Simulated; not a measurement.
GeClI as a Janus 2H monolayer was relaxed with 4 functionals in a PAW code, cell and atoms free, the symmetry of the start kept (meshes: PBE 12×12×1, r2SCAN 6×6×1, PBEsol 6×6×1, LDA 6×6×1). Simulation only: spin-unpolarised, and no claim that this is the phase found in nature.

The LDA result:
```
CELL_PARAMETERS angstrom
3.85225 0.00000 0.00000
-1.92613 3.33615 0.00000
0.00000 0.00000 29.96697
ATOMIC_POSITIONS crystal
Ge 0.33333 0.66667 0.30483
Cl 0.66667 0.33333 0.35635
I 0.66667 0.33333 0.23981
```
Periodic in the plane only; c spans the vacuum.

In-plane lattice: a = 3.852 Å, b = 3.852 Å, γ = 120.0°; thickness between the outer nuclei 3.49 Å. Ge has 3 Cl at 2.71 Å and 3 I at 2.96 Å; Cl has 3 Ge at 2.71 Å; I has 3 Ge at 2.96 Å.

**Question.** Order the functionals by the relaxed area, smallest first.
A. LDA
B. r2SCAN
C. PBE
D. PBEsol

**Answer.** A (4.28 Å²/atom), D (4.41 Å²/atom), B (4.55 Å²/atom), C (4.63 Å²/atom).

**Question.** How does the cell change with PBE?

**Answer.** a = 4.005 Å; the area differs by +8.1 % from LDA's. Around Ge lie 3 Cl at 2.79 Å and 3 I at 3.04 Å; around Cl lie 3 Ge at 2.79 Å; around I lie 3 Ge at 3.04 Å.

**Question.** What lattice does r2SCAN give?

**Answer.** a = 3.972 Å; the area differs by +6.3 % from LDA's. Ge is surrounded by 3 Cl at 2.77 Å and 3 I at 3.02 Å; Cl is surrounded by 3 Ge at 2.77 Å; I is surrounded by 3 Ge at 3.02 Å.

**Question.** Held at the r2SCAN cell, what mean stress do LDA and PBE find, and does its sign point to their own minimum?

**Answer.** Yes. LDA -1.73 N/m, and its relaxed area is -5.9 % from r2SCAN's; PBE +0.42 N/m, and its relaxed area is +1.7 % from r2SCAN's. Compression counts positive, so a positive stress asks for a larger cell.

Wall-clock times with 3 atoms in the input: LDA single point, 11 s; PBE band structure, 15 s; LDA relaxation, 21 s; PBEsol relaxation, 24 s; r2SCAN relaxation, 53 s; PBE relaxation, 77 s. They ran on 4 threads of Arm Neoverse N1. Launch command: `dft run input.yaml --threads 4 --pin off --max-ram 5529MiB --backend cpu --events-out ev --progress --plain --runs-dir out`. This isn't a like-for-like benchmark. The hosts were shared, so the times are rough. The program was a development build.
